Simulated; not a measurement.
# ThS (NiAs type): equation of state

The task here is to estimate one member of a computed series from the others.

Program: an electronic-structure code. Level of theory: DFT LDA, scalar-relativistic, plane waves, PAW. These are calculated values, not measurements.

2 further runs of the same task are left out: 1 that didn't finish, 1 set aside as unsound or not needed.

**The structure to begin with**

The structure is hexagonal, space group P6_3/mmc (No. 194). Conventional cell: a = 3.629 Å, b = 3.629 Å, c = 7.892 Å, α = 90.00°, β = 90.00°, γ = 120.00°. Th (site symmetry -3m) has 6 S at 2.88 Å as nearest neighbours. S (site symmetry -6m2) is surrounded by 6 Th at 2.88 Å.

Structure file:

```cif
data_structure
_symmetry_space_group_name_H-M 'P6_3/mmc'
_symmetry_Int_Tables_number 194
_cell_length_a 3.6294
_cell_length_b 3.6294
_cell_length_c 7.8918
_cell_angle_alpha 90.000
_cell_angle_beta 90.000
_cell_angle_gamma 120.000
_cell_volume 90.03
loop_
_atom_site_label
_atom_site_type_symbol
_atom_site_symmetry_multiplicity
_atom_site_Wyckoff_symbol
_atom_site_fract_x
_atom_site_fract_y
_atom_site_fract_z
_atom_site_occupancy
Th1 Th 2 a 0.00000 0.00000 0.00000 1
S1 S 2 c 0.33333 0.66667 0.25000 1
```

This cell comes from an earlier session at LDA: 22.507 Å³/atom at 0.00 GPa, on a 10×10×4 mesh.

Volume factors to run: 0.980, 1.020, 0.960, 1.040.

The first run:

input.yaml reads:

```yaml
crystal:
  lattice:
    - [3.6050132785, 0.0, 0.0]
    - [-1.8025066393, 3.1220330802, 0.0]
    - [0.0, 0.0, 7.8388510017]
  atoms:
    - { symbol: Th, position: [0.0, 0.0, 0.0] }
    - { symbol: Th, position: [0.0, 0.0, 0.5] }
    - { symbol: S, position: [0.3333333333, 0.6666666667, 0.25] }
    - { symbol: S, position: [0.6666666667, 0.3333333333, 0.75] }
basis:
  ecutwfc: 420
  ecutrho_ratio: 4
kpoints:
  mp_grid: { grid: [10, 10, 4] }
hamiltonian:
  xc: lda
scf:
  occupations: { method: gaussian, width: 0.05 }
output:
  forces: true
  stress: true
  eigenvalues: true
relax:
  f_tol: 0.01
  max_steps: 40
  cell: { stress_tol: 0.1, fix: [volume] }
```

Launch:

```sh
dft run input.yaml --threads 4 --pin off --max-ram 4096MiB --backend cpu --events-out ev --progress --plain --runs-dir out
```

Steps of the session up to this table: At 0.980 of the relaxed volume; At 1.020 of the relaxed volume; At 0.960 of the relaxed volume; At 1.040 of the relaxed volume.

One of the session's tables, all rows but one given; the rest of the session is left out.

It belongs to the step «The fit». 

```
volume (Å³/atom)  energy (meV/atom)  pressure (GPa)
          21.606              13.64            5.03
          22.057               3.28            2.39
          22.507               0.00            0.00
          22.957                  ?               ?
          23.407              12.18           -4.18
```

**Question.** Estimate the row for volume (Å³/atom) = 22.957.

Worked estimate for «energy (meV/atom)». A straight line through the neighbours (22.507, 0.00) and (23.407, 12.18) gives 0.00 + (12.18 − 0.00) × (22.957 − 22.507) / (23.407 − 22.507) = 6.09; a parabola fitted to 3 rows on both sides gives 2.97.

The run gave: energy (meV/atom): 3.16; pressure (GPa): -2.19. In «energy (meV/atom)» the line misses by +2.93 and the parabola by -0.19.

Wall-clock times with 4 atoms in the input, where recorded: LDA fixed-volume relaxation (4 runs), 11 to 13 s each; LDA single point, 13 s. They ran on 4 threads of Arm Neoverse N1. This isn't a like-for-like benchmark. The hosts were shared, and the program was a development build.
